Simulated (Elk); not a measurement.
## Eigenvalues along a path: ZnCu (Pm-3m)

```
cell (Å)
  2.8459 0.0000 0.0000
  0.0000 2.8459 0.0000
  0.0000 0.0000 2.8459
atom  nuclear charge  fractional position
  1  29.00  0.0000 0.0000 0.0000
  2  30.00  0.5000 0.5000 0.5000
```

The cell is a prototype at a set volume, not relaxed; it needn't be the stable phase.

Computed with Elk 11.2.3 (with local patches); functional PBE, scalar-relativistic. Settings: a Γ-centred 12×12×12 k mesh, Fermi–Dirac smearing of 0.054 eV, R·Kmax = 7.5, lmax = 8, sphere radii Cu 2.21, Zn 2.21 bohr, no spin polarisation. Methods: all-electron APW+lo with Dirac cores.

This run: nuclear charges 29.0 and 30.0.

Elk's basis wasn't converged run by run.

Path points, in fractions of the reciprocal vectors: Γ (0.000, 0.000, 0.000), X (0.000, 0.500, 0.000), M (0.500, 0.500, 0.000), R (0.500, 0.500, 0.500). The distance column jumps between branches of the path. Levels in eV from the Fermi level; bands 7 to 23, counted from the lowest band of the run. The gap is zero.

```
# k(1/Å) point b7 b8 b9 b10 b11 b12 b13 b14 b15 b16 b17 b18 b19 b20 b21 b22 b23
0.000 Γ -11.19 -8.16 -8.16 -7.27 -7.27 -7.27 -3.83 -3.83 -2.85 -2.85 -2.85 6.61 6.61 6.61 11.91 11.91 14.05
0.221 - -10.99 -8.13 -8.12 -7.29 -7.29 -7.26 -3.85 -3.82 -2.92 -2.92 -2.86 5.02 6.92 6.92 12.01 12.84 15.16
0.442 - -10.42 -8.06 -7.99 -7.33 -7.33 -7.23 -3.90 -3.79 -3.11 -3.11 -2.89 2.37 7.80 7.80 12.31 13.43 18.58
0.662 - -9.54 -7.96 -7.78 -7.40 -7.40 -7.19 -3.97 -3.90 -3.32 -3.32 -2.92 -0.04 9.15 9.15 12.82 13.99 17.89
0.883 - -8.62 -7.88 -7.44 -7.44 -7.37 -7.17 -4.49 -4.03 -3.48 -3.48 -2.96 -1.61 10.88 10.88 13.56 14.81 15.31
1.104 X -8.28 -7.84 -7.46 -7.46 -7.15 -6.74 -5.30 -4.05 -3.54 -3.54 -2.97 -2.05 12.68 12.68 13.23 13.23 14.17
1.325 - -8.19 -7.81 -7.68 -7.48 -7.20 -6.37 -5.31 -3.98 -3.48 -3.45 -2.97 -2.03 10.26 10.91 12.84 13.44 14.96
1.545 - -8.07 -7.98 -7.63 -7.52 -7.32 -5.61 -5.31 -3.81 -3.34 -3.21 -2.98 -2.01 7.38 7.96 13.29 14.06 15.35
1.766 - -8.22 -8.05 -7.56 -7.47 -7.27 -5.23 -4.65 -3.57 -3.17 -2.99 -2.87 -1.99 4.90 5.37 14.00 15.04 15.83
1.987 - -8.37 -8.05 -7.60 -7.58 -7.00 -5.05 -3.79 -3.17 -3.05 -3.00 -2.47 -2.04 3.04 3.37 14.82 16.27 16.35
2.208 M -8.42 -8.06 -7.62 -7.62 -6.90 -4.94 -3.58 -3.00 -3.00 -2.59 -2.24 -2.24 2.29 2.53 15.26 16.61 16.61
2.468 - -8.36 -8.05 -7.59 -7.57 -7.02 -5.20 -3.83 -3.09 -3.07 -3.05 -2.99 -1.40 2.47 4.25 14.29 15.91 16.78
2.728 - -8.35 -8.01 -7.52 -7.44 -7.32 -6.44 -4.07 -3.45 -3.45 -3.19 -2.97 -0.05 2.76 7.78 12.07 14.70 17.76
2.988 - -9.03 -7.93 -7.65 -7.43 -7.33 -7.32 -3.92 -3.65 -3.50 -3.25 -2.93 1.61 3.36 9.94 11.96 13.70 19.44
3.249 - -10.14 -8.01 -7.93 -7.36 -7.35 -7.26 -3.86 -3.76 -3.24 -3.15 -2.89 3.51 4.38 8.21 12.93 16.58 16.64
3.509 - -10.92 -8.12 -8.10 -7.29 -7.29 -7.26 -3.84 -3.82 -2.96 -2.95 -2.86 5.48 5.76 7.03 12.36 13.43 15.24
3.769 Γ -11.19 -8.16 -8.16 -7.27 -7.27 -7.27 -3.83 -3.83 -2.85 -2.85 -2.85 6.61 6.61 6.61 11.91 11.91 14.05
4.042 - -10.89 -8.11 -8.11 -7.29 -7.29 -7.26 -3.83 -3.83 -2.99 -2.90 -2.90 5.88 5.88 6.19 13.14 13.14 15.23
4.315 - -10.03 -7.95 -7.95 -7.37 -7.37 -7.27 -3.79 -3.79 -3.25 -3.04 -3.04 4.62 4.62 5.48 15.89 15.89 18.02
4.588 - -8.79 -7.74 -7.74 -7.50 -7.50 -7.28 -3.72 -3.72 -3.28 -3.23 -3.23 3.60 3.60 4.93 14.40 14.40 15.21
4.862 - -8.06 -7.71 -7.71 -7.44 -7.44 -6.59 -3.87 -3.87 -3.18 -3.18 -2.75 3.02 3.02 4.61 11.27 11.27 11.74
5.135 - -8.03 -7.85 -7.85 -7.19 -7.19 -5.45 -4.24 -4.24 -2.90 -2.90 -1.26 2.99 2.99 4.50 8.62 8.62 8.98
5.408 - -8.01 -7.95 -7.95 -6.97 -6.97 -4.88 -4.59 -4.59 -2.66 -2.66 1.38 3.56 3.56 4.55 6.44 6.44 7.04
5.681 R -7.99 -7.99 -7.99 -6.88 -6.88 -4.74 -4.74 -4.74 -2.56 -2.56 4.58 4.58 4.58 4.67 4.89 4.89 4.89
5.941 - -8.02 -7.96 -7.94 -7.00 -6.93 -4.83 -4.65 -4.59 -2.69 -2.61 2.12 2.15 4.92 4.92 5.11 6.13 7.91
6.201 - -8.07 -7.89 -7.81 -7.26 -7.10 -5.04 -4.48 -4.27 -2.98 -2.76 -0.02 0.04 5.75 5.78 5.89 6.83 11.55
6.462 - -8.07 -7.77 -7.62 -7.52 -7.41 -5.24 -4.63 -3.95 -3.35 -2.96 -1.52 -1.37 6.93 7.08 7.36 7.92 15.56
6.722 - -7.96 -7.82 -7.70 -7.63 -7.40 -5.39 -5.32 -3.71 -3.70 -3.00 -2.61 -1.89 8.58 8.89 9.25 9.53 19.03
6.982 - -8.15 -7.81 -7.71 -7.51 -7.22 -6.26 -5.32 -3.95 -3.58 -3.29 -2.97 -2.02 10.69 11.06 11.46 11.60 16.65
7.242 X -8.28 -7.84 -7.46 -7.46 -7.15 -6.74 -5.30 -4.05 -3.54 -3.54 -2.97 -2.05 12.68 12.68 13.23 13.23 14.17
8.803 R -7.99 -7.99 -7.99 -6.88 -6.88 -4.74 -4.74 -4.74 -2.56 -2.56 4.58 4.58 4.58 4.67 4.89 4.89 4.89
9.079 - -8.05 -7.94 -7.94 -7.07 -6.88 -4.77 -4.62 -4.62 -2.74 -2.57 2.38 2.38 3.42 3.80 6.93 7.44 7.44
9.355 - -8.20 -7.81 -7.81 -7.50 -6.89 -4.85 -4.27 -4.27 -3.12 -2.58 0.38 0.38 2.69 3.02 9.81 10.51 10.51
9.631 - -8.35 -7.90 -7.67 -7.67 -6.89 -4.91 -3.65 -3.65 -3.45 -2.59 -1.25 -1.25 2.37 2.64 13.11 13.90 13.90
9.907 M -8.42 -8.06 -7.62 -7.62 -6.90 -4.94 -3.58 -3.00 -3.00 -2.59 -2.24 -2.24 2.29 2.53 15.26 16.61 16.61
```

The Elk run behind this (2 atoms in its input) took 23 s of wall time on one thread of Arm Neoverse V2. The command was `OMP_NUM_THREADS=1 elk`. The host was shared, so the time is rough.
